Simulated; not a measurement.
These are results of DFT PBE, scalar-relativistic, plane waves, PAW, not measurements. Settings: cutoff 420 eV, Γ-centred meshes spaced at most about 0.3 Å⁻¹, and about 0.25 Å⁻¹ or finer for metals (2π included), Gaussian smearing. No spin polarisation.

Temperature and zero-point effects are left out.

Compare these two cells of Ge₂Sb₂Se, each relaxed at this level.

A.

```cif
data_structure
_symmetry_space_group_name_H-M 'P-3m1'
_symmetry_Int_Tables_number 164
_cell_length_a 4.2738
_cell_length_b 4.2738
_cell_length_c 9.6045
_cell_angle_alpha 90.000
_cell_angle_beta 90.000
_cell_angle_gamma 120.000
_cell_volume 151.93
loop_
_atom_site_label
_atom_site_type_symbol
_atom_site_symmetry_multiplicity
_atom_site_Wyckoff_symbol
_atom_site_fract_x
_atom_site_fract_y
_atom_site_fract_z
_atom_site_occupancy
Ge1 Ge 2 c 0.00000 0.00000 0.25000 1
Sb1 Sb 2 d 0.33333 0.66667 0.11997 1
Se1 Se 1 b 0.00000 0.00000 0.50000 1
```

B.

```cif
data_structure
_symmetry_space_group_name_H-M 'P-3m1'
_symmetry_Int_Tables_number 164
_cell_length_a 4.0132
_cell_length_b 4.0132
_cell_length_c 8.8986
_cell_angle_alpha 90.000
_cell_angle_beta 90.000
_cell_angle_gamma 120.000
_cell_volume 124.12
loop_
_atom_site_label
_atom_site_type_symbol
_atom_site_symmetry_multiplicity
_atom_site_Wyckoff_symbol
_atom_site_fract_x
_atom_site_fract_y
_atom_site_fract_z
_atom_site_occupancy
Ge1 Ge 2 d 0.33333 0.66667 0.31215 1
Sb1 Sb 2 d 0.33333 0.66667 0.88183 1
Se1 Se 1 b 0.00000 0.00000 0.50000 1
```

Problem. Which form is favoured at zero pressure, and by what margin per atom?

Solution. B is lower, by 74 meV/atom. A has space group P-3m1 (No. 164), 30.4 Å³/atom and no gap on its mesh; B has space group P-3m1 (No. 164), 24.8 Å³/atom and no gap. Counting Ge or Sb atoms around Se (for each partner element, those within 1.25 times its shortest distance or 1.15 times the sum of covalent radii, where it is the nearest in units of that sum or under 1.3; the shortest distance is added where it exceeds 1.18 times the sum of covalent radii), A has Se 2 and B has Se 6 from 2.9 Å. The denser one is the lower, and pressure would at first widen the difference. Even the lower one lies +0.10 eV/atom against the reference forms of the elements (uncorrected), so neither is stable at this level. In A, around Ge lie 1 Se at 2.40 Å and 3 Sb at 2.77 Å; around Sb lie 3 Ge at 2.77 Å and 3 Sb at 3.38 Å; Se is surrounded by 2 Ge at 2.40 Å. In B, Ge has 3 Se at 2.86 Å and 3 Sb at 2.89 Å; around Sb lie 3 Ge at 2.89 Å and 3 Sb at 3.13 Å; Se is surrounded by 6 Ge at 2.86 Å. Both come from invented guesses. The lowest form computed isn't among them: it has space group Cmc2_1 (No. 36), 30.1 Å³/atom and lies 93 meV/atom below the best shown.

Spin–orbit coupling, which can matter for Sb, is left out. The zero gap of P-3m1 at 24.8 Å³/atom may come from the functional, which often closes small gaps. Cells relaxed within their symmetry can be saddle points. Some types were kept out of the candidates beforehand, so the set may lack a known form.
